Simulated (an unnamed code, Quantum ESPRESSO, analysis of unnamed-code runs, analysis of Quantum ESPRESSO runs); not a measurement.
## Reproducing a measured local vibrational mode: U centre (hydride ion on a halide site) in KCl (Quantum ESPRESSO)

Aim: the local vibrational mode of the U centre (hydride ion on a halide site) in KCl, to be set beside the measurement. Set-up: PBE, JTH 2.0 PBE, 32-site cell, PBE lattice, k: 2x2x2 shifted, start relaxed with the unnamed code. The model is a cell of 32 host atoms with 1 Cl taken out and 1 H put in. The frequencies come from force constants among the defect atom and its neighbours, with the masses of the isotopes named. Other potentials or another program check that the number doesn't hang on one set of files.

**The experiment.** Threefold local mode of H-: 502 cm⁻¹, by infrared absorption (4.2-77 K) (quoted in “Electronic Absorption and Internal and External Vibrational Data of Atomic and Molecular Ions Doped in Alkali Halide Crystals (NSRDS-NBS 52)”, 1974, S. C. Jain, A. V. R. Warrier, S. K. Agarwal, quoting earlier work (1969)). Threefold local mode of D-: 360 cm⁻¹ at 77 K, by infrared absorption (liquid air/nitrogen temperature) (quoted in “Electronic Absorption and Internal and External Vibrational Data of Atomic and Molecular Ions Doped in Alkali Halide Crystals (NSRDS-NBS 52)”, 1974, S. C. Jain, A. V. R. Warrier, S. K. Agarwal, quoting earlier work (1969)).

Method: Quantum ESPRESSO plane-wave DFT, PBE, JTH 2.0 PBE potentials; relaxation of all atoms of a defect supercell, in Quantum ESPRESSO 7.5.

## (1) Set-up

The cell holds 32 atoms: 16 K, 15 Cl and 1 H. Cell: a = 11.066 Å, b = 11.066 Å, c = 11.066 Å, α = 109.5°, β = 109.5°, γ = 109.5°. It derives from KCl (space group Fm-3m). Nearest the centre at fractional (0.500, 0.500, 0.500): H27 at 0.00 Å, K7 at 3.10 Å, K6 at 3.10 Å, K16 at 3.10 Å, K10 at 3.10 Å, K15 at 3.10 Å, K12 at 3.10 Å, Cl20 at 4.50 Å.

The host's primitive cell comes from a first run (Quantum ESPRESSO plane-wave DFT, PBE, JTH 2.0 PBE potentials; relaxation of cell and atoms of a defect-free cell): vectors of 4.518, 4.518 and 4.518 Å. That is 32.60 Å³ an atom, 4.6 % over the diffraction cell's volume. The supercell is built on it.

The start below was first relaxed with the unnamed code (plane-wave PAW DFT, PBE; 5.7 s).

## (2) Relaxation, charge 0

Every later number rests on the structure around the defect, so the atoms are relaxed at the host's lattice first.

pw.in reads:

```
&CONTROL
  calculation = 'relax'
  prefix = 'pwscf'
  outdir = './tmp'
  pseudo_dir = './pseudo'
  tprnfor = .true.
  disk_io = 'low'
  nstep = 70
  forc_conv_thr = 0.00039
  etot_conv_thr = 0.0001
/
&SYSTEM
  ibrav = 0
  nat = 32
  ntyp = 3
  ecutwfc = 40
  ecutrho = 240
  nbnd = 129
  occupations = 'smearing'
  smearing = 'fd'
  degauss = 0.00073499
/
&ELECTRONS
  conv_thr = 3d-08
  electron_maxstep = 100
  mixing_beta = 0.5
/
&IONS
  ion_dynamics = 'bfgs'
/
ATOMIC_SPECIES
K     39.0983 K.GGA_PBE-JTH.UPF
Cl    35.4500 Cl.GGA_PBE-JTH.UPF
H      1.0080 H.GGA_PBE-JTH.UPF
CELL_PARAMETERS angstrom
  -6.3887948391    6.3887948391    6.3887948391
   6.3887948391   -6.3887948391    6.3887948391
   6.3887948391    6.3887948391   -6.3887948391
ATOMIC_POSITIONS crystal
K      0.0000000000    0.0000000000    0.0000000000
K      0.0000000000    0.2500000000    0.7500000000
K      0.0000000000    0.5000000000    0.5000000000
K      0.0000000000    0.7500000000    0.2500000000
K      0.2500000000    0.0000000000    0.7500000000
K      0.2575984785    0.2575984785    0.5000000000
K      0.2575984785    0.5000000000    0.2575984785
K      0.2500000000    0.7500000000    0.0000000000
K      0.5000000000    0.0000000000    0.5000000000
K      0.5000000000    0.2575984785    0.2575984785
K      0.5000000000    0.5000000000    0.0000000000
K      0.5000000000    0.7424015215    0.7424015215
K      0.7500000000    0.0000000000    0.2500000000
K      0.7500000000    0.2500000000    0.0000000000
K      0.7424015215    0.5000000000    0.7424015215
K      0.7424015215    0.7424015215    0.5000000000
Cl     0.0000000000    0.0000000000    0.5000000000
Cl     0.0022832783    0.2511416392    0.2511416392
Cl     0.0000000000    0.5000000000    0.0000000000
Cl    -0.0022832783    0.7488583608    0.7488583608
Cl     0.2511416392    0.0022832783    0.2511416392
Cl     0.2511416392    0.2511416392    0.0022832783
Cl     0.2511416392    0.5000000000    0.7488583608
Cl     0.2511416392    0.7488583608    0.5000000000
Cl     0.5000000000    0.0000000000    0.0000000000
Cl     0.5000000000    0.2511416392    0.7488583608
H      0.5000000000    0.5000000000    0.5000000000
Cl     0.5000000000    0.7488583608    0.2511416392
Cl     0.7488583608   -0.0022832783    0.7488583608
Cl     0.7488583608    0.2511416392    0.5000000000
Cl     0.7488583608    0.5000000000    0.2511416392
Cl     0.7488583608    0.7488583608   -0.0022832783
K_POINTS automatic
2 2 2 1 1 1
```

Run with:

```
OMP_NUM_THREADS=1 mpirun -n 8 pw.x -nk 2 -in pw.in > pw.out
```

The program printed:

```text
This program is part of the open-source Quantum ESPRESSO suite
     for quantum simulation of materials; please cite
         "P. Giannozzi et al., J. Phys.:Condens. Matter 21 395502 (2009);
         "P. Giannozzi et al., J. Phys.:Condens. Matter 29 465901 (2017);
         "P. Giannozzi et al., J. Chem. Phys. 152 154105 (2020);
          URL
     in publications or presentations arising from this work. More details at

     file K.GGA_PBE-JTH.UPF: wavefunction(s)  3S 4S 3P 4P 0D renormalized
     file Cl.GGA_PBE-JTH.UPF: wavefunction(s)  3S 0S 3P 0P renormalized
     file H.GGA_PBE-JTH.UPF: wavefunction(s)  1S 0S 0P renormalized
     Message from routine setup:
     using ibrav=0 with symmetry is DISCOURAGED, use correct ibrav instead

     K-points division:     npool     =       2
     Subspace diagonalization in iterative solution of the eigenvalue problem:
     a serial algorithm will be used

     --------------------
     sticks:   dense  smooth     PW     G-vecs:    dense   smooth      PW
     Min        1970    1312    350               110543    60166    8350
     Max        1971    1313    351               110544    60167    8352
     Sum        7883    5249   1403               442175   240665   33405

     Using Slab Decomposition

     bravais-lattice index     =            0
     lattice parameter (alat)  =      20.9112  a.u.
     unit-cell volume          =    7039.0398 (a.u.)^3
     number of atoms/cell      =           32
     number of atomic types    =            3
     number of electrons       =       250.00
     number of Kohn-Sham states=          129
     kinetic-energy cutoff     =      40.0000  Ry
     charge density cutoff     =     240.0000  Ry
     scf convergence threshold =      3.0E-08
     mixing beta               =       0.5000
     number of iterations used =            8  plain     mixing
     energy convergence thresh.=      1.0E-04
     force convergence thresh. =      3.9E-04
     Exchange-correlation= SLA PW PBX PBC
                           (   1   4   3   4   0   0   0)
     nstep                     =           70

     celldm(1)=  20.911175  celldm(2)=   0.000000  celldm(3)=   0.000000
     celldm(4)=   0.000000  celldm(5)=   0.000000  celldm(6)=   0.000000

     crystal axes: (cart. coord. in units of alat)
               a(1) = (  -0.577350   0.577350   0.577350 )
               a(2) = (   0.577350  -0.577350   0.577350 )
               a(3) = (   0.577350   0.577350  -0.577350 )

     reciprocal axes: (cart. coord. in units 2 pi/alat)
               b(1) = ( -0.000000  0.866025  0.866025 )
               b(2) = (  0.866025 -0.000000  0.866025 )
               b(3) = (  0.866025  0.866025  0.000000 )

     PseudoPot. # 1 for K  read from file:
     K.GGA_PBE-JTH.UPF
     Pseudo is Projector augmented-wave + core cor, Zval =  9.0
     Generated using ATOMPAW code
     Shape of augmentation charge: SINC**2
     Using radial grid of 1013 points,  5 beta functions with:
                l(1) =   0
                l(2) =   0
                l(3) =   1
                l(4) =   1
                l(5) =   2
     Q(r) pseudized with 0 coefficients

     PseudoPot. # 2 for Cl read from file:
     Cl.GGA_PBE-JTH.UPF
     Pseudo is Projector augmented-wave + core cor, Zval =  7.0
     Generated using ATOMPAW code
     Shape of augmentation charge: SINC**2
     Using radial grid of 1004 points,  4 beta functions with:
                l(1) =   0
                l(2) =   0
                l(3) =   1
                l(4) =   1
     Q(r) pseudized with 0 coefficients

     PseudoPot. # 3 for H  read from file:
     H.GGA_PBE-JTH.UPF
     Pseudo is Projector augmented-wave + core cor, Zval =  1.0
     Generated using ATOMPAW code
     Shape of augmentation charge: SINC**2
     Using radial grid of  777 points,  3 beta functions with:
                l(1) =   0
                l(2) =   0
                l(3) =   1
     Q(r) pseudized with 0 coefficients

     atomic species   valence    mass     pseudopotential
     K                 9.00    39.09830     K ( 1.00)
     Cl                7.00    35.45000     Cl( 1.00)
     H                 1.00     1.00800     H ( 1.00)

     48 Sym. Ops., with inversion, found (36 have fractional translation)

   Cartesian axes

     site n.     atom                  positions (alat units)
         1        K      tau(   1) = (   0.0000000   0.0000000   0.0000000  )
         2        K      tau(   2) = (   0.5773503   0.2886751  -0.2886751  )
         3        K      tau(   3) = (   0.5773503   0.0000000   0.0000000  )
         4        K      tau(   4) = (   0.5773503  -0.2886751   0.2886751  )
         5        K      tau(   5) = (   0.2886751   0.5773503  -0.2886751  )
         6        K      tau(   6) = (   0.2886751   0.2886751   0.0087740  )
         7        K      tau(   7) = (   0.2886751   0.0087740   0.2886751  )
         8        K      tau(   8) = (   0.2886751  -0.2886751   0.5773503  )
         9        K      tau(   9) = (   0.0000000   0.5773503   0.0000000  )
        10        K      tau(  10) = (   0.0087740   0.2886751   0.2886751  )
        11        K      tau(  11) = (   0.0000000   0.0000000   0.5773503  )
        12        K      tau(  12) = (   0.5685763   0.2886751   0.2886751  )
        13        K      tau(  13) = (  -0.2886751   0.5773503   0.2886751  )
        14        K      tau(  14) = (  -0.2886751   0.2886751   0.5773503  )
        15        K      tau(  15) = (   0.2886751   0.5685763   0.2886751  )
        16        K      tau(  16) = (   0.2886751   0.2886751   0.5685763  )
        17        Cl     tau(  17) = (   0.2886751   0.2886751  -0.2886751  )
        18        Cl     tau(  18) = (   0.2886751   0.0013183   0.0013183  )
        19        Cl     tau(  19) = (   0.2886751  -0.2886751   0.2886751  )
        20        Cl     tau(  20) = (   0.8660254  -0.0013183  -0.0013183  )
        21        Cl     tau(  21) = (   0.0013183   0.2886751   0.0013183  )
        22        Cl     tau(  22) = (   0.0013183   0.0013183   0.2886751  )
        23        Cl     tau(  23) = (   0.5760320   0.2886751   0.0013183  )
        24        Cl     tau(  24) = (   0.5760320   0.0013183   0.2886751  )
        25        Cl     tau(  25) = (  -0.2886751   0.2886751   0.2886751  )
        26        Cl     tau(  26) = (   0.2886751   0.5760320   0.0013183  )
        27        H      tau(  27) = (   0.2886751   0.2886751   0.2886751  )
        28        Cl     tau(  28) = (   0.2886751   0.0013183   0.5760320  )
        29        Cl     tau(  29) = (  -0.0013183   0.8660254  -0.0013183  )
[...]
ethr =  8.37E-08,  avg # of iterations =  4.0

     negative rho (up, down):  1.270E+00 0.000E+00

     total energy              =   -3003.71760662 Ry
     estimated scf accuracy    <       0.00001382 Ry

     iteration #  7     ecut=    40.00 Ry     beta= 0.50
     Davidson diagonalization with overlap
     ethr =  5.53E-09,  avg # of iterations =  5.0

     negative rho (up, down):  1.270E+00 0.000E+00

     total energy              =   -3003.71761297 Ry
     estimated scf accuracy    <       0.00000393 Ry

     iteration #  8     ecut=    40.00 Ry     beta= 0.50
     Davidson diagonalization with overlap
     ethr =  1.57E-09,  avg # of iterations =  2.0

     negative rho (up, down):  1.270E+00 0.000E+00

     total energy              =   -3003.71761415 Ry
     estimated scf accuracy    <       0.00000008 Ry

     iteration #  9     ecut=    40.00 Ry     beta= 0.50
     Davidson diagonalization with overlap
     ethr =  3.07E-11,  avg # of iterations =  6.0

     negative rho (up, down):  1.270E+00 0.000E+00

     End of self-consistent calculation

          k = 0.4330 0.4330 0.4330 ( 30008 PWs)   bands (ev):

   -26.9084 -26.9048 -26.9048 -26.9048 -26.9029 -26.9029 -26.8697 -26.8697
   -26.8697 -26.8692 -26.8595 -26.8595 -26.8595 -26.8572 -26.8572 -26.8572
   -11.7294 -11.7294 -11.7294 -11.7210 -11.7032 -11.7032 -11.7032 -11.6958
   -11.6958 -11.6958 -11.6895 -11.6895 -11.5873 -11.5873 -11.5873 -10.4498
   -10.4151 -10.4151 -10.4151 -10.4067 -10.4067 -10.4067 -10.3946 -10.3946
   -10.3919 -10.3919 -10.3919 -10.3887 -10.3887 -10.3887 -10.3831 -10.3711
   -10.3711 -10.3711 -10.3662 -10.3662 -10.3584 -10.3584 -10.3584 -10.3569
   -10.3569 -10.3569 -10.3544 -10.3398 -10.3398 -10.3375 -10.3375 -10.3375
   -10.2627 -10.2627 -10.2627 -10.2560 -10.2560 -10.2560 -10.2516 -10.2516
   -10.2485 -10.2485 -10.2485 -10.2299 -10.2258 -10.2258 -10.2258  -0.3020
    -0.2786  -0.2786  -0.2786  -0.2445  -0.2445  -0.2434  -0.2434  -0.2434
    -0.1862  -0.1862  -0.1862  -0.1361  -0.0760  -0.0760  -0.0760   0.0498
     0.0498   0.0514   0.0514   0.0514   0.0707   0.0707   0.0707   0.1501
     0.1687   0.1687   0.1687   0.1764   0.1764   0.1764   0.1906   0.2020
     0.2020   0.2090   0.2090   0.2090   0.2540   0.2540   0.2540   0.3182
     0.3182   0.3182   0.3354   0.3354   2.2026   6.5346   6.5347   6.5347
     7.0071

          k = 0.0000 0.0000 0.4330 ( 30072 PWs)   bands (ev):

[...]
-10.3386 -10.3231 -10.3101 -10.2919 -10.2403 -10.2403 -10.2353 -10.2353
   -10.2337 -10.2315 -10.2253 -10.1663 -10.1659 -10.1633 -10.1633  -0.4427
    -0.4117  -0.3690  -0.3690  -0.2512  -0.2280  -0.2280  -0.2122  -0.2034
    -0.1903  -0.1419  -0.1419  -0.1384  -0.0971  -0.0971   0.0088   0.0230
     0.0690   0.0690   0.0931   0.1151   0.1279   0.1323   0.1323   0.1325
     0.1437   0.1444   0.1477   0.1514   0.1514   0.1590   0.1590   0.2187
     0.2313   0.2313   0.2382   0.2516   0.2564   0.2564   0.2692   0.2730
     0.2898   0.2898   0.4010   0.4010   2.1882   5.9778   6.9201   6.9201
     7.2312

     the Fermi energy is     3.0387 ev

!    total energy              =   -3003.71761422 Ry
     total all-electron energy =     -3003.717614 Ry
     estimated scf accuracy    <       0.00000001 Ry
     smearing contrib. (-TS)   =       0.00000000 Ry
     internal energy E=F+TS    =   -3003.71761422 Ry

     The total energy is F=E-TS. E is the sum of the following terms:
     one-electron contribution =    -481.42197380 Ry
     hartree contribution      =     333.26467109 Ry
     xc contribution           =    -254.39359879 Ry
     ewald contribution        =    -938.35663786 Ry
     one-center paw contrib.   =   -1662.81007486 Ry

     convergence has been achieved in   9 iterations

     negative rho (up, down):  1.270E+00 0.000E+00

     Forces acting on atoms (cartesian axes, Ry/au):

     atom    1 type  1   force =     0.00000000   -0.00000000    0.00000000
     atom    2 type  1   force =    -0.00000000    0.00000000   -0.00000000
     atom    3 type  1   force =     0.00000000   -0.00000000    0.00000000
     atom    4 type  1   force =     0.00000000   -0.00000000   -0.00000000
     atom    5 type  1   force =     0.00000000   -0.00000000    0.00000000
     atom    6 type  1   force =    -0.00000000   -0.00000000    0.00014879
     atom    7 type  1   force =     0.00000000    0.00014879    0.00000000
     atom    8 type  1   force =    -0.00000000    0.00000000   -0.00000000
     atom    9 type  1   force =     0.00000000    0.00000000    0.00000000
     atom   10 type  1   force =     0.00014879    0.00000000   -0.00000000
     atom   11 type  1   force =     0.00000000    0.00000000    0.00000000
     atom   12 type  1   force =    -0.00014879   -0.00000000    0.00000000
     atom   13 type  1   force =    -0.00000000    0.00000000   -0.00000000
     atom   14 type  1   force =    -0.00000000    0.00000000   -0.00000000
     atom   15 type  1   force =    -0.00000000   -0.00014879   -0.00000000
     atom   16 type  1   force =    -0.00000000    0.00000000   -0.00014879
[...]
atom   25 type  2   force =     0.00000000   -0.00000000    0.00000000
     atom   26 type  2   force =     0.00000000    0.00012240   -0.00012240
     atom   27 type  3   force =     0.00000000   -0.00000000    0.00000000
     atom   28 type  2   force =     0.00000000   -0.00012240    0.00012240
     atom   29 type  2   force =     0.00012240   -0.00000000    0.00012240
     atom   30 type  2   force =    -0.00012240    0.00012240   -0.00000000
     atom   31 type  2   force =    -0.00012240    0.00000000    0.00012240
     atom   32 type  2   force =     0.00012240    0.00012240    0.00000000

     Total force =     0.000702     Total SCF correction =     0.000070

     BFGS Geometry Optimization
     Energy error            =      4.9E-07 Ry
     Gradient error          =      1.5E-04 Ry/Bohr

     bfgs converged in   1 scf cycles and   0 bfgs steps
     (criteria: energy <  1.0E-04 Ry, force <  3.9E-04 Ry/Bohr)

     End of BFGS Geometry Optimization

     Final energy             =   -3003.7176142191 Ry
Begin final coordinates

ATOMIC_POSITIONS (crystal)
K                0.0000000000        0.0000000000        0.0000000000
K               -0.0000000000        0.2500000000        0.7500000000
K               -0.0000000000        0.5000000000        0.5000000000
K                0.0000000000        0.7500000000        0.2500000000
K                0.2500000000       -0.0000000000        0.7500000000
K                0.2575984785        0.2575984785        0.5000000000
K                0.2575984785        0.5000000000        0.2575984785
K                0.2500000000        0.7500000000        0.0000000000
K                0.5000000000       -0.0000000000        0.5000000000
K                0.5000000000        0.2575984785        0.2575984785
K                0.5000000000        0.5000000000        0.0000000000
K                0.5000000000        0.7424015215        0.7424015215
K                0.7500000000        0.0000000000        0.2500000000
K                0.7500000000        0.2500000000       -0.0000000000
K                0.7424015215        0.5000000000        0.7424015215
K                0.7424015215        0.7424015215        0.5000000000
[...]
Cl               0.5000000000        0.0000000000       -0.0000000000
Cl               0.5000000000        0.2511416392        0.7488583608
H                0.5000000000        0.5000000000        0.5000000000
Cl               0.5000000000        0.7488583608        0.2511416392
Cl               0.7488583608       -0.0022832783        0.7488583608
Cl               0.7488583608        0.2511416392        0.5000000000
Cl               0.7488583608        0.5000000000        0.2511416392
Cl               0.7488583608        0.7488583608       -0.0022832783
End final coordinates

=------------------------------------------------------------------------------=
   JOB DONE.
=------------------------------------------------------------------------------=
```

No atom moved by 0.005 Å in the relaxation.

Neighbours of H27 at the end:

```
atom  distance (Å)
  K7         3.097
  K6         3.097
 K16         3.097
 K15         3.097
 K10         3.097
 K12         3.097
Cl30         4.497
Cl21         4.497
Cl26         4.497
Cl28         4.497
Cl29         4.497
Cl20         4.497
Cl24         4.497
Cl18         4.497
Cl31         4.497
Cl32         4.497
```

(Continued in part 2 of 2.)

[Logs are printed without paths, hosts, clocks, repeated set-up lines and the standing remarks that a program may print on its own settings, such as how far it seeks lower states.]

[Hosts, paths, dates, database ids (printed as entryN), source tags and the programs' standing remarks are cut or masked in the printed files.]

[For some hosts the program warned that the k-mesh of the response run may be too coarse for force constants and the static dielectric constant; such warnings are not shown here.]
